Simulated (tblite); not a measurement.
# How the settings of tblite move a run on ZnSnP₂

Simulated with tblite 0.8.0. This is a test of settings. The cell was built from a prototype and was relaxed with r2SCAN in plane waves (unnamed code). It may be hypothetical. All runs are without spin polarisation.

It is tetragonal, P-4m2 (No. 115); a = 4.005 Å, c = 5.630 Å in the conventional setting, 22.58 Å³ an atom. Zn has 4 P at 2.38 Å; P has 2 Zn at 2.38 Å and 2 Sn at 2.52 Å; Sn has 4 P at 2.52 Å.

The base run uses GFN2-xTB on a cluster of 72 atoms.

```python
import json
from ase import Atoms
from ase.build import make_supercell
from ase.units import Bohr, GPa, Hartree
from tblite.interface import Calculator

atoms = Atoms(['Zn', 'P', 'Sn', 'P'],
              cell=[[4.00522359, 0.0, 0.0], [0.0, 4.00522359, 0.0], [0.0, 0.0, 5.62996668]],
              scaled_positions=[[0.0, 0.0, 0.0], [0.0, 0.5, 0.226920482], [0.5, 0.5, 0.5], [0.5, 0.0, 0.773079518]],
              pbc=True)
cluster = make_supercell(atoms, [[3, 0, 0], [0, 3, 0], [0, 0, 2]])
calc = Calculator('GFN2-xTB', cluster.numbers, cluster.positions / Bohr, lattice=cluster.cell[:] / Bohr, periodic=cluster.pbc)
calc.set('temperature', 0.02 / Hartree)
calc.set('max-iter', 150)
res = calc.singlepoint()
levels = res.get('orbital-energies') * Hartree
nv = round(res.get('orbital-occupations').sum() / 2)
cells = len(cluster) // len(atoms)
out = {'energy_per_cell': res.get('energy') * Hartree / cells, 'homo': levels[nv - 1], 'lumo': levels[nv],
       'stress': (-res.get('virial') * Hartree / cluster.get_volume() / GPa).tolist(), 'charges': res.get('charges')[:len(atoms)].tolist(), 'electrons': 2 * nv / cells}
json.dump(out, open('results.json', 'w'))
for key, value in out.items():
    print(key, value)
```

Command: `python run.py`. It took 7.5 s on 1 thread of Arm Neoverse V2, with other jobs on the host, peak memory 0.13 GiB.

It converged with a gap of 0.05 eV and a pressure of 0.36 GPa (positive in compression). xTB was fitted to molecules, so gaps, charges and pressures of solids can be far off.

Each further run moved one setting: temperature (electronic temperature in eV); accuracy (scale of the thresholds); max-iter (limit on cycles); cluster (size of the cluster in conventional cells). Changes are from the base run, which isn't itself converged in every setting; energies of another Hamiltonian, functional, basis or charge aren't compared, and those at a high electronic temperature are mostly its entropy term.

| setting | how it ended | gap change (eV) | energy change (meV/atom) | pressure change (GPa) | time (s) |
| --- | --- | --- | --- | --- | --- |
| temperature = 0.1 | converged | 0.01 | -5.1 | 0.39 | 7.2 |
| accuracy = 0.01 | converged | 0.00 | 0.0 | 0.00 | 15 |
| accuracy = 10.0 | converged | 0.00 | 0.0 | 0.00 | 6.3 |
| max-iter = 2 (poor on purpose) | not converged | – | – | – | 4.2 |
| cluster = 1x1x1 (poor on purpose) | converged | -0.05 | 2883.4 | 36.25 | 0.75 |

accuracy = 0.01 changes nothing that matters here. accuracy = 10.0 changes nothing that matters here. With max-iter = 2 the cycle ended unconverged.

The end of the log, shortened, for max-iter = 2:

```
------------------------------------------------------------
  cycle        total energy    energy error   density error
------------------------------------------------------------
      1     -127.7720602960  -1.2822971E+02   3.9078212E-01
      2      55.78008022626   1.8355214E+02   8.1642066E-01
------------------------------------------------------------
 total:                                   3.734 sec
tblite.exceptions.TBLiteRuntimeError: SCF not converged in 2 cycles
```

No spin-orbit coupling is included; it can move band edges with weight on the heavy atoms by tenths of an eV.
